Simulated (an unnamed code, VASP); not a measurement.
# One calculation of PbS, two programs

File POSCAR:

```
PbS
1.0
    4.0210180300      0.0000000000      0.0000000000
   -2.0105090150      3.4823037631      0.0000000000
    0.0000000000      0.0000000000      3.7587716391
Pb S
1 1
Direct
    0.0000000000      0.0000000000      0.0000000000
    0.6666666667      0.3333333333      0.5000000000
```

The input INCAR.step1:

```
SYSTEM = PbS
PREC = Accurate ; ENCUT = 600
ISMEAR = 0 ; SIGMA = 0.05
LREAL = .False. ; LASPH = .True.
NELM = 60 ; GGA = PE
ALGO = Normal ; EDIFF = 1E-4
LWAVE = .True. ; LCHARG = .False.
```

The input INCAR.step2:

```
SYSTEM = PbS
PREC = Accurate ; ENCUT = 600
EDIFF = 1E-6 ; ISMEAR = 0
SIGMA = 0.05 ; LREAL = .False.
LASPH = .True. ; NELM = 60
ALGO = Normal ; ISIF = 4
LWAVE = .False. ; LCHARG = .False.
METAGGA = R2SCAN ; LMIXTAU = .True.
IBRION = 2 ; NSW = 60
EDIFFG = -0.01 ; ISTART = 1
```

Contents of KPOINTS:

```
Automatic mesh
0
Gamma
  10 10 10
  0 0 0
```

Input for the unnamed code:

```yaml
crystal:
  lattice:
    - [4.02101803, 0.0, 0.0]
    - [-2.010509015, 3.4823037631, 0.0]
    - [0.0, 0.0, 3.7587716391]
  atoms:
    - { symbol: Pb, position: [0.0, 0.0, 0.0] }
    - { symbol: S, position: [0.6666666667, 0.3333333333, 0.5] }
basis:
  ecutwfc: 500
  ecutrho_ratio: 4
kpoints:
  mp_grid: { grid: [10, 10, 10] }
hamiltonian:
  xc: r2scan
scf:
  occupations: { method: gaussian, width: 0.05 }
output:
  forces: true
  stress: true
  eigenvalues: true
relax:
  f_tol: 0.01
  max_steps: 40
  cell: { stress_tol: 0.1, fix: [volume] }
```

Alike in both runs: task relaxation of shape and atoms at fixed volume; functional r2SCAN; k mesh 10 × 10 × 10; occupations gaussian, width 0.05 eV; no spin polarisation.

```csv
,VASP,unnamed code
version,VASP 6.6.1,unnamed code
potentials or method,"VASP PAW PBE potentials, release 64 (Pb_d, S)","scalar-relativistic, plane waves, PAW"
plane-wave cutoff (eV),600,500
valence electrons in the cell,20,20
```

|  | VASP | unnamed code | unnamed code less VASP |
| --- | --- | --- | --- |
| gap on the k mesh at the Fermi level, each at its own relaxed structure (eV) | none | none | - |
| relaxed volume (Å³/atom) | 26.32 | 26.32 | 0.000 |
| relaxed cell length with the largest relative difference (Å) | 3.769 | 3.773 | +0.0039 |

A gap of «none» marks a metal or a gap that the smearing closes.

Caveats: the PAW data sets were made with another functional, which shifts forces and pressure a little (VASP). Spin-orbit coupling is left out, which matters for the levels of Pb.

Time and hardware:

|  | unnamed code | VASP |
| --- | --- | --- |
| wall time | 22 s | not given |
| run on | 2 threads | 1 core |
| processor | Arm Neoverse V2 | Intel Xeon Platinum 8375C (Ice Lake) |
| launch command | `dft run input.yaml --threads 2 --pin off --max-ram 2662MiB --backend cpu --events-out ev --progress --plain --runs-dir out` | `mpirun -np 1 vasp_std > vasp.out` |

Each run was timed once on a host shared with other jobs, which can slow it. The unnamed code's time covers its whole relaxation, of 3 steps. The unnamed code was a development build. These times show the scale of the cost.
